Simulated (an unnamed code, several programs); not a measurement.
SnI2 (fluorite), relaxed with r2SCAN in the unnamed code (plane waves, PAW): the symmetry is Fm-3m (No. 225, cubic); a = 7.829 Å in the conventional setting, 39.99 Å³ an atom. Around Sn lie 8 I at 3.39 Å; around I lie 4 Sn at 3.39 Å. The cell was then scaled with its shape and fractional coordinates held. All values are calculated for a non-magnetic cell, which may be hypothetical.

```
V (Å³/atom)  E (meV/atom)
     37.587         14.18
     39.986          0.00
     41.185          3.00
     42.385         11.38
```

Problem. Pass a cubic E = c₀ + c₁u + c₂u² + c₃u³, with u = V − 40.286 Å³, through these points.

Solution. c₀ = 0.19, c₁ = +1.286, c₂ = 2.132, c₃ = -0.0980 (meV and Å³).

Problem. Where is the minimum, and what bulk modulus follows?

Solution. dE/du = 0 at u = -0.296, so V₀ = 39.99 Å³. B = V₀ d²E/dV² = 39.99 × (2c₂ + 6c₃u) = 39.99 × 4.439 = 178 meV/Å³, and 1 meV/Å³ is 0.16022 GPa: 28 GPa. A third-order Birch-Murnaghan fit to all five points gives 39.99 Å³ and 28 GPa.

Problem. Predict the energy and the pressure at the withheld volume, 38.786 Å³.

Solution. With u = -1.500: E ≈ 3.39 meV and P = −dE/dV ≈ +0.92 GPa. The run gives 3.35 meV and, from its stress, +0.92 GPa.

Time and hardware: 5 of the runs behind this (r2SCAN single point; inputs of 3 atoms) took 4.2 to 4.9 s of wall time each (median 4.5 s), on 2 threads of Arm Neoverse V1. Launch command: `dft run input.yaml --threads 2 --pin off --max-ram 2764MiB --backend cpu --events-out ev --progress --plain --runs-dir out`. The hosts were shared with other jobs. The unnamed code was a development build.
